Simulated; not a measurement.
**RbScS$_{2}$ from a semilocal functional to hybrids**

```
CELL_PARAMETERS angstrom
1.91732 1.10697 7.53330
-1.91732 1.10697 7.53330
0.00000 -2.21394 7.53330
ATOMIC_POSITIONS crystal
Rb 0.50000 0.50000 0.50000
Sc 0.00000 0.00000 0.00000
S 0.27178 0.27178 0.27178
S 0.72822 0.72822 0.72822
```

All runs: unnamed code, plane waves and PAW, scalar-relativistic (no spin–orbit coupling), 4×4×4 k-mesh, Gaussian smearing of 0.05 eV, no spin polarisation. Semilocal reference PBE: gap 1.73 eV, pressure 1.5 GPa. The hybrids carry no U.

Task: How do gap and pressure depend on the exact exchange?

Result: 
```tsv
functional	gap	pressure (GPa)	cutoff (eV)	core-seconds
PBE0-type hybrid with an exact-exchange fraction of 0.15	2.77 eV	0.9	420	61
HSE06	2.77 eV	0.7	420	64
PBE0-type hybrid with an exact-exchange fraction taken as 1/ε∞	2.95 eV	0.8	420	210
HSE06-type hybrid with a screening parameter of 0.1 Å⁻¹	3.10 eV	0.6	420	70
HSE06-type hybrid with an exact-exchange fraction of 0.5	3.89 eV	0.0	420	81
HSE06-type hybrid with an exact-exchange fraction of 0.45 and a screening parameter of 0.1 Å⁻¹	4.27 eV	0.0	420	75
PBE0-type hybrid with an exact-exchange fraction of 0.4	4.58 eV	0.2	420	76
```

In the PBE0 form the gap grows almost linearly with the exact-exchange fraction, by 0.72 eV for each tenth. The dielectric-dependent PBE0 form takes the fraction 0.177 = 1/ε∞, that is ε∞ = 5.7. On shared hosts the hybrid runs at the reference's cutoff took roughly 20 to 66 times the core time of the semilocal one on the same mesh, with some more bands.

Caveats: core times come from shared hosts and scatter; gaps are read on a coarse mesh; stress loosely converged; the cell was built on a prototype listed for this compound, which may not be its ambient form.

Hardware used for the timed runs behind this: 4 threads of Arm Neoverse V1. The machines were shared, and the program was a development build.
